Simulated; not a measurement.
# Calculated gradients around a point defect for MgO with Sc replacing Mg

Defect: Sc replacing Mg, cell charge +1, 54 atoms; a supercell of MgO (rock salt type, Fm-3m) built from a refined structure from the COD, with the ions relaxed around the defect (PBE).

Space group Fm-3m (No. 225); a = 12.6510 Å.

```csv
site,Wyckoff,site symmetry,x,y,z
Sc,4a,m-3m,0.0000,0.0000,0.0000
Mg2,48h,m.m2,0.1687,0.1687,0.0000
Mg5,32f,.3m,0.3333,0.1667,0.1667
Mg15,24e,4m.m,0.5000,0.5000,0.3346
O28,32f,.3m,0.1663,0.1663,0.1663
O30,24e,4m.m,0.5000,0.5000,0.1660
O32,48i,m.m2,0.5000,0.3336,0.3336
O41,4b,m-3m,0.5000,0.5000,0.5000
```

One atom of each set is listed; the run and its k-mesh use a cell of 54 atoms with edges of 8.95, 8.95, 8.95 Å.

Method: Kohn–Sham DFT, r2SCAN, plane waves and PAW, scalar-relativistic, 500 eV cutoff, Γ-centred 3×3×3 k-points, Fermi–Dirac smearing 0.01 eV, cell charge +1.

Conventions: |V_zz| ≥ |V_yy| ≥ |V_xx|, η = (V_xx − V_yy)/V_zz, C_Q = eQV_zz/h.

Moments used: Q(45Sc) = -220.0 mb; Q(17O) = -25.58 mb; Q(25Mg) = 199.4 mb.

(1) List the sites by distance from the defect with their parameters.

Results:

(1) The run is not spin-polarised.

| site | atoms alike | distance (Å) | to the next image (Å) | V_zz (10²¹ V/m²) | η | C_Q (MHz) |
| --- | --- | --- | --- | --- | --- | --- |
| Sc | 1 | 0.00 | 8.95 | 0.00 | – | 0 |
| O30 | 6 | 2.10 | 7.61 | -0.54 | 0.00 | 0.334 |
| Mg2 | 12 | 3.02 | 5.93 | -0.24 | 0.40 | -1.15 |
| O28 | 8 | 3.64 | 6.33 | -0.005 | 0.00 | 0.003 |
| Mg15 | 6 | 4.23 | 6.66 | 0.23 | 0.00 | 1.11 |
| O32 | 12 | 4.72 | 4.72 | -0.10 | 0.52 | 0.065 |
| Mg5 | 8 | 5.16 | 5.16 | -0.004 | 0.00 | -0.020 |
| O41 | 1 | 6.33 | 6.33 | 0.00 | – | 0 |

In the pure host every site is cubic and has no gradient, so all of these come from the defect and its images; values under about 0.05 can also be noise of the relaxation.

The impurity has 6 O at 2.10 Å.

The defect repeats with the cell of 54 atoms, so it feels its images. O32, Mg5 and O41 lie about as near to a second image as to the first, so V_zz and η there (zeros too) aren't those beside a lone defect. The relaxation keeps the site symmetry m-3m of the start, so the impurity can't leave its site; a start off the site could end lower. A uniform background compensates the cell's charge.

Hardware: 1 thread of Arm Neoverse V2 (aarch64; 8 cores open to the job, memory cap 3.0 GiB, no GPU), a shared host with a load of 0.5 a core. Wall time 2.4 min, CPU time 2.4 min, peak memory 2.6 GiB.
